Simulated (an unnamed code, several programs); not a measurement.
NaMgF₃ built on the cubic perovskite prototype, relaxed with PBE in the unnamed code (plane waves, PAW): the symmetry is Pm-3m (No. 221, cubic); conventional cell a = 3.955 Å, 12.37 Å³ an atom. Na has 12 F at 2.80 Å; Mg has 6 F at 1.98 Å; F has 2 Mg at 1.98 Å and 4 Na at 2.80 Å. The cell was then scaled with its shape and fractional coordinates held. No spin polarisation. The prototype was imposed, so other structures may be more stable.

```tsv
V (Å³/atom)	E (meV/atom)
11.630	10.85
12.001	2.58
12.372	0.00
13.115	8.62
```

Q: Pass a cubic E = c₀ + c₁u + c₂u² + c₃u³, with u = V − 12.280 Å³, through these points.

A: c₀ = 0.15, c₁ = -3.348, c₂ = 18.408, c₃ = -2.7022 (meV and Å³).

Q: Where is the minimum, and what bulk modulus follows?

A: dE/du = 0 at u = +0.093, so V₀ = 12.37 Å³. B = V₀ d²E/dV² = 12.37 × (2c₂ + 6c₃u) = 12.37 × 35.311 = 437 meV/Å³, and 1 meV/Å³ is 0.16022 GPa: 70 GPa. A third-order Birch-Murnaghan fit to all five points gives 12.38 Å³ and 69 GPa.

Q: Predict the energy and the pressure at the withheld volume, 12.743 Å³.

A: With u = +0.463: E ≈ 2.28 meV and P = −dE/dV ≈ -1.92 GPa. The run gives 2.25 meV and, from its stress, -1.91 GPa.

Run times: 5 of the runs behind this (PBE single point; inputs of 5 atoms) needed 1.1 s of wall time each, on 2 threads of Arm Neoverse V1. Launch command: `dft run input.yaml --threads 2 --pin off --max-ram 3686MiB --backend cpu --events-out ev --progress --plain --runs-dir out`. The hosts were shared, and the unnamed code was a development build.
